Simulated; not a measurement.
All numbers below come from DFT PBE, scalar-relativistic, plane waves, PAW. All cells share a 420 eV cutoff and Γ-centred k meshes spaced at most about 0.3 Å⁻¹ (about 0.25 or finer for metals, 2π included). No spin polarisation in the final relaxations.

Temperature and zero-point effects are left out.

Two relaxed structures of NbTeS4:

A.

```cif
data_structure
_symmetry_space_group_name_H-M 'P4/mmm'
_symmetry_Int_Tables_number 123
_cell_length_a 4.6303
_cell_length_b 4.6303
_cell_length_c 7.4735
_cell_angle_alpha 90.000
_cell_angle_beta 90.000
_cell_angle_gamma 90.000
_cell_volume 160.23
loop_
_atom_site_label
_atom_site_type_symbol
_atom_site_symmetry_multiplicity
_atom_site_Wyckoff_symbol
_atom_site_fract_x
_atom_site_fract_y
_atom_site_fract_z
_atom_site_occupancy
Nb1 Nb 1 a 0.00000 0.00000 0.00000 1
Te1 Te 1 d 0.50000 0.50000 0.50000 1
S1 S 2 f 0.50000 0.00000 0.00000 1
S2 S 2 g 0.00000 0.00000 0.33483 1
```

B.

```cif
data_structure
_symmetry_space_group_name_H-M 'F-43m'
_symmetry_Int_Tables_number 216
_cell_length_a 7.5090
_cell_length_b 7.5090
_cell_length_c 7.5090
_cell_angle_alpha 90.000
_cell_angle_beta 90.000
_cell_angle_gamma 90.000
_cell_volume 423.40
loop_
_atom_site_label
_atom_site_type_symbol
_atom_site_symmetry_multiplicity
_atom_site_Wyckoff_symbol
_atom_site_fract_x
_atom_site_fract_y
_atom_site_fract_z
_atom_site_occupancy
Nb1 Nb 4 a 0.00000 0.00000 0.00000 1
Te1 Te 4 c 0.25000 0.25000 0.25000 1
S1 S 16 e 0.37111 0.12889 0.87111 1
```

Question: Which would you expect to be lower, and how large is the difference?

Answer: A is lower, by 0.65 eV/atom. A has space group P4/mmm (No. 123), 26.7 Å³/atom and no gap on its mesh; B has space group F-43m (No. 216), 17.6 Å³/atom and no gap. Counting S or Te atoms around Nb (for each partner element, those within 1.25 times its shortest distance or 1.15 times the sum of covalent radii, where it is the nearest in units of that sum or under 1.3), A has Nb 6 and B has Nb 16. The lower one is the more open, so pressure narrows the difference. Even the lower one lies +0.21 eV/atom against the reference forms of the elements (uncorrected), so neither is stable at this level. In A, Nb has 4 S at 2.32 Å and 2 S at 2.50 Å; around Te lie 8 S at 3.50 Å (long contacts); around S on a site of symmetry mmm lie 2 Nb at 2.32 Å; 1 more site not described. In B, Nb has 12 S at 3.10 Å and 4 Te at 3.25 Å; Te is surrounded by 12 S at 3.12 Å and 4 Nb at 3.25 Å; S is surrounded by 3 S at 2.57 Å, 3 S at 2.74 Å, 3 Nb at 3.10 Å and 3 Te at 3.12 Å. Both come from invented guesses. A third cell relaxed alike, in P-6m2, lies 0.52 eV/atom below the lower of the two.

Spin–orbit coupling, which can matter for Te, is left out. In P4/mmm, F-43m an odd number of electrons in the primitive cell allows no gap without spin; a larger cell or a magnetic state could open one. A magnetic state wasn't ruled out in cells without spin, among them P4/mmm, F-43m. Cells relaxed within their symmetry can be saddle points.

Time and hardware: 3 of the runs behind this (PBE cell relaxation; inputs of 6 atoms) took 1.7 to 3.1 min of wall time each, on one thread of Arm Neoverse V1. Launch command: `dft run input.yaml --threads 1 --pin off --max-ram 2560MiB --backend cpu --events-out ev --progress --plain --runs-dir out`. The hosts were shared, and the program was a development build.
